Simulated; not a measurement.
CaSnBH, a slab in vacuum

```
B H Sn Ca
1.0
     3.91967    0.00000    0.00000
     1.71627   -3.57478    0.00000
     0.00000    0.00000   24.04561
B H Sn Ca
2 2 2 2
Direct
  0.64330 0.73630 0.38126
  0.60596 0.80343 0.56572
  0.65910 0.73243 0.44699
  0.56483 0.82266 0.63335
  0.30814 0.33958 0.35349
  0.25313 0.45086 0.53766
  0.96855 0.07959 0.45909
  0.89286 0.16998 0.64651
```

Level: r2SCAN, dipole correction along c, no spin polarisation; 500 eV; 5×5×1 (shifted by 0, 0.5, 0 steps) mesh; fermi-dirac occupations (width 0.1 eV); the program, fixed geometry.

- Electronic structure: It is a metal, with about 4.5 states/eV a cell as the mean within 0.25 eV of the Fermi level, mostly Sn p (38 %) and Ca s (17 %).
- Formation energy: 0.22 eV an atom against the elements' usual phases (free molecules for gases, crystals otherwise, with no correction for O₂ or N₂), so at this geometry it isn't bound against them. Relaxing would lower it.
- Forces: The largest is on B1: 2.07 eV/Å, components (-0.32, 1.22, 1.64). It makes 38° with the line to a nearest neighbour, H3 at 1.58 Å, pointing towards it.

Origin: a slab in vacuum, so it need not be a known compound. Caveats: the exchange-correlation potential is rough where the density is thin; the k mesh is coarse if the cell is a metal; atoms or cell far from equilibrium; stress is the mean over slab and vacuum.

The run behind this (8 atoms in its input) took 67 s of wall time on 2 threads (processor not recorded). The program was a development build.
